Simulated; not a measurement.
Relaxed sheet of InSbCl2 (a trial structure of the chair type):

```yaml
crystal:
  lattice:
    - [4.78766, 0.00000, 0.00000]
    - [-2.39383, 4.14624, 0.00000]
    - [0.00000, 0.00000, 35.37333]
  periodic: [true, true, false]
  atoms:
    - { symbol: In, position: [0.33333, 0.66667, 0.46328] }
    - { symbol: Sb, position: [0.66667, 0.33333, 0.44190] }
    - { symbol: Cl, position: [0.33333, 0.66667, 0.52994] }
    - { symbol: Cl, position: [0.66667, 0.33333, 0.37500] }
```

Theory: DFT PBE+D3(BJ), scalar-relativistic, plane waves, PAW. Plane waves to 420 eV, a k mesh through Γ of 9×9×1 on the computed 4-atom cell and Gaussian smearing (0.02 eV); no spin polarisation. The sheet is isolated along c (Coulomb cut-off).

Atoms relax at each strain; stress is positive in compression. Unstrained: gap 0.37 eV, thickness 5.481 Å.

(1) How does it respond to biaxial strain of -4, -2, +2, +4, +7 %?

Spin-orbit coupling is left out, which matters for the bands of heavy elements. An odd mesh misses points on the zone edge, so a gap read on it can be too wide. The smearing is narrow for a metal on this mesh. Gaps are read on the k points sampled, so a band crossing between them can be missed.

Answers

(1)
```
strain (%)  ΔE (meV/cell)  σxx (N/m)  σyy (N/m) gap thickness (Å)
        -4           68.8       1.48       1.48                    0.82 eV          5.583
        -2           17.0       0.70       0.70                    0.60 eV          5.529
        +2           13.9      -0.55      -0.55                    0.17 eV          5.441
        +4           54.2      -0.97      -0.97  none (metal or semimetal)          5.402
        +7          150.5      -1.48      -1.48  none (metal or semimetal)          5.356
```

Wall time of the runs with 4 atoms in the input, where recorded: PBE+D3(BJ) cell relaxation, 88 s; PBE+D3(BJ) relaxation (5 runs), 2.4 to 3.7 min each. They ran on one thread (processor not recorded). The times give a sense of scale, and aren't a controlled comparison. The program was a development build.
